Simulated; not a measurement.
# AlRu (P4/mmm): notebook, part 2 of 2

The steps go on from the part before.

### 3 Single point, r2SCAN50

input reads:

```
crystal:
  lattice:
    - [2.85071093, 0.0, 0.0]
    - [0.0, 2.85071093, 0.0]
    - [0.0, 0.0, 3.86602858]
  atoms:
    - { symbol: Al, position: [0.5, 0.5, 0.5] }
    - { symbol: Ru, position: [0.0, 0.0, 0.0] }
hamiltonian:
  xc: r2scan50
  pseudopotentials: { kind: paw }
kpoints:
  mp_grid: { grid: [5, 5, 4] }
scf:
  occupations: { method: fermi_dirac, width: 0.05 }
output:
  forces: true
  stress: true
  eigenvalues: true
```

Potentials or basis: built-in PAW.

Run time: 7.6 s. Hardware: 1 × NVIDIA H100 80GB HBM3 with 2 threads of AMD EPYC 7R13 (Zen 3), shared host; peak memory 1.8 GiB.

It converged, with:

* Free energy: -6427.7416 eV
* Pressure: -30.0 GPa
* Band gap on the k mesh: none (metal or under the smearing width)

Stress tensor (GPa, compression positive):
```
-24.46   0.00   0.00
  0.00 -24.46   0.00
  0.00   0.00 -41.04
```

Levels at points of the mesh, in eV from the Fermi level:
| k point | band 6 | band 7 | band 8 | band 9 | band 10 | band 11 | band 12 | band 13 | band 14 |
| --- | --- | --- | --- | --- | --- | --- | --- | --- | --- |
| (0.00, 0.00, 0.00) | -5.49 | -5.09 | -1.18 | -1.18 | 1.78 | 2.58 | 9.71 | 11.02 | 11.02 |
| (0.00, 0.00, -0.50) | -7.92 | -4.88 | -2.22 | -1.76 | -1.76 | 2.61 | 10.56 | 13.19 | 14.88 |

Caveat: the k mesh is coarse (spacing up to 0.44 Å⁻¹), so the values aren't converged, least of all with exact exchange; the pressure on the cell as given is tens of GPa; the PAW data sets come from PBE, with cores solved anew for the run's functional, which leaves a small shift of forces and pressure; the thresholds are loose for stress.

### 4 Single point, HF

input: that of step 3 with these lines changed.

```diff
@@ -9,3 +9,3 @@
 hamiltonian:
-  xc: r2scan50
+  xc: hf
   pseudopotentials: { kind: paw }
```

Potentials or basis: built-in PAW.

Log:

```text
Warning: output.stress: scf.convergence.dr2_threshold = 1e-7 eV (the SCF's general default) is looser than the 2e-10 eV advised for a printed stress (1e-10 eV for each atom of the cell: 2). What an SCF threshold leaves in a stress goes as its square root, and in the free energy as the threshold itself, and one threshold admits the most on a small cell: of the crystals measured, under no hybrid functional and no lock of the moments, on runs that ended without the residual-converged pass, on stresses that held no estimate of that error, the worst erred by over 100 MPa in a component at 1e-7 eV an atom and by under 5 at 1e-10. Set scf.convergence.dr2_threshold to 2e-10 eV or tighter. The threshold is an SCF's pass mark: one that does not reach it within its budget of iterations ends unconverged, or closes short of it on a stop that the run arms, and scf.convergence.dr2_threshold's page says what that costs each kind of run
Warning: output.stress: scf.exx.energy_threshold = 1e-6 eV is looser than the 2e-8 eV advised for a stress under a hybrid functional (1e-8 eV for each atom of the cell: 2). Every SCF of the exchange loop can meet its threshold on dr2 while the loop round them stops early: no threshold on dr2 bounds what that leaves in the stress. Set scf.exx.energy_threshold to 2e-8 eV or tighter. The threshold is the loop's pass mark: a loop that does not reach it within its budget of cycles ends unconverged, and scf.exx.energy_threshold's page has the law
GPUs: using 1 of 1 available (devices: 1).
Engine: dft, x86_64-unknown-linux-gnu
Pseudopotentials: kind: paw
[... 171 lines left out ...]
--- Stress (GPa, compression-positive) ---
      -15.418205      -0.000000      -0.000000
       -0.000000     -15.418205      -0.000000
       -0.000000      -0.000000     -39.047150
  P = ⅓ Tr σ = -23.2945 GPa (-232.945 kbar)
--- Band table (eV; the first three rows and the last of 18) ---
  k-point 0: bands = ["-76.4820", "-41.0086", "-40.7013", "-40.7013", "-1.1680", "6.1582", "7.0563", "11.2895", "11.2895", "16.7996", "17.8798", "26.0655", "27.3033", "27.3033"]
  k-point 1: bands = ["-76.4825", "-41.0118", "-40.6994", "-40.6994", "-0.0731", "5.7598", "7.1957", "10.9464", "10.9464", "12.2916", "17.8964", "27.6085", "28.5358", "28.6927"]
  k-point 2: bands = ["-76.4821", "-41.0089", "-40.6950", "-40.6950", "2.1020", "4.0088", "7.3425", "10.0461", "10.5643", "10.5643", "17.9100", "26.5165", "29.5398", "31.6422"]
  k-point 17: bands = ["-76.3855", "-41.1700", "-41.1664", "-40.9354", "5.2482", "5.7332", "6.2252", "14.4608", "17.7522", "18.9400", "19.7195", "20.8350", "24.0914", "24.8191"]
```

It took 7.3 s on 1 × NVIDIA H100 80GB HBM3 with 2 threads of AMD EPYC 7R13 (Zen 3), shared host; peak memory 1.7 GiB.

What came out:

```
Free energy            : -6345.8519 eV
Pressure               : -23.3 GPa
Band gap on the k mesh : none (metal or under the smearing width)
```

Stress tensor (GPa, compression positive):
```
-15.42   0.00   0.00
  0.00 -15.42   0.00
  0.00   0.00 -39.05
```

Levels at points of the mesh, in eV from the Fermi level:
| k point | band 7 | band 8 | band 9 | band 10 | band 11 | band 12 | band 13 | band 14 |
| --- | --- | --- | --- | --- | --- | --- | --- | --- |
| (0.00, 0.00, 0.00) | -6.48 | -2.24 | -2.24 | 3.27 | 4.35 | 12.53 | 13.77 | 13.77 |
| (0.00, 0.00, -0.50) | -6.19 | -3.49 | -2.97 | -2.97 | 4.38 | 12.98 | 16.01 | 18.11 |

Caveat: the k mesh is coarse (spacing up to 0.44 Å⁻¹), so the values aren't converged, least of all with exact exchange; so large a pressure means that the cell lies far from this level's equilibrium, or that cutoff or potentials fall short; the PAW data sets come from PBE, with cores solved anew for the run's functional, which leaves a small shift of forces and pressure; the thresholds are loose for stress.

### 5 Relaxation of cell and atoms, HF

input: that of step 4 with these lines changed.

```diff
@@ -19 +19,9 @@
   eigenvalues: true
+  write_density: true
+  write_potential: true
+  elf: true
+  volumetric_format: npy
+relax:
+  f_tol: 0.01
+  max_steps: 40
+  cell: { stress_tol: 0.05 }
```

Wall time 71 s (1 × NVIDIA H100 80GB HBM3 with 2 threads of AMD EPYC 7R13 (Zen 3), shared host); peak memory 1.8 GiB.

Results (log left out):

```
Free energy                            : -6347.7883 eV
Relaxed volume                         : 13.36 Å³/atom
Relaxed cell                           : a = 2.941 Å, b = 2.941 Å, c = 3.089 Å, α = 90.00°, β = 90.00°, γ = 90.00°
Space group after relaxing (to 0.05 Å) : P4/mmm (No. 123)
Energy gained by relaxing              : 968.2 meV/atom
Ionic steps                            : 10
Pressure after relaxing                : 0.0 GPa
Band gap on the k mesh                 : none (metal or under the smearing width)
```

The path:
```tsv
step	energy change (eV)	largest force (eV/Å)	volume (Å³)
1	0.0000	0.0000	31.42
2	-0.3845	0.0000	28.86
3	-1.4811	0.0000	27.37
4	-1.8012	0.0000	27.08
5	-1.9296	0.0000	26.32
6	-1.9380	0.0000	26.81
7	-1.9383	0.0000	26.72
8	-1.9363	0.0000	26.72
9	-1.9363	0.0000	26.73
10	-1.9363	0.0000	26.73
```

Final structure:
```
CELL_PARAMETERS angstrom
2.94118 0.00000 0.00000
0.00000 2.94118 0.00000
0.00000 0.00000 3.08942
ATOMIC_POSITIONS crystal
Al 0.50000 0.50000 0.50000
Ru 0.00000 0.00000 0.00000
```

Levels at points of the mesh, in eV from the Fermi level:
```
            k point  band 6  band 7  band 8  band 9  band 10  band 11  band 12  band 13  band 14
 (0.00, 0.00, 0.00)   -7.60   -6.98   -4.48   -4.48     2.95     9.68    11.61    11.61    17.34
(0.00, 0.00, -0.50)  -10.12   -6.62   -6.40   -6.40     3.18     6.98    12.31    17.22    17.22
```

Caveat: the k mesh is coarse (spacing up to 0.44 Å⁻¹), so the values aren't converged, least of all with exact exchange; the plane-wave basis is chosen anew once the cell has moved, so the energies of steps on either side of that aren't comparable; the PAW data sets come from PBE, with cores solved anew for the run's functional, which leaves a small shift of forces and pressure.

### 6 Summary

| task | level | cell | cutoff (eV) | gap on the mesh (eV) | pressure (GPa) |
| --- | --- | --- | --- | --- | --- |
| single point | r2SCANh | as given | 500 | none | -22.8 |
| single point | r2SCAN50 | as given | 500 | none | -30.0 |
| single point | HF | as given | 420 | none | -23.3 |
| relaxation of cell and atoms | HF | relaxed | 420 | none | 0.0 |

Alike in all rows: potentials or basis built-in PAW; no spin polarisation; k mesh 5 × 5 × 4; smearing fermi-dirac 0.05 eV; the mesh is coarse, so values aren't converged.

Caveats: all runs use coarse meshes; the PAW data sets come from PBE, with cores solved anew for the run's functional, which leaves a small shift of forces and pressure; the thresholds are loose for stress (some runs); so large a pressure means that the cell lies far from this level's equilibrium, or that cutoff or potentials fall short (some runs); the pressure on the cell as given is tens of GPa (some runs); the plane-wave basis is chosen anew once the cell has moved, so the energies of steps on either side of that aren't comparable (some runs).

Absolute energies hang on the potentials; compare differences alone.
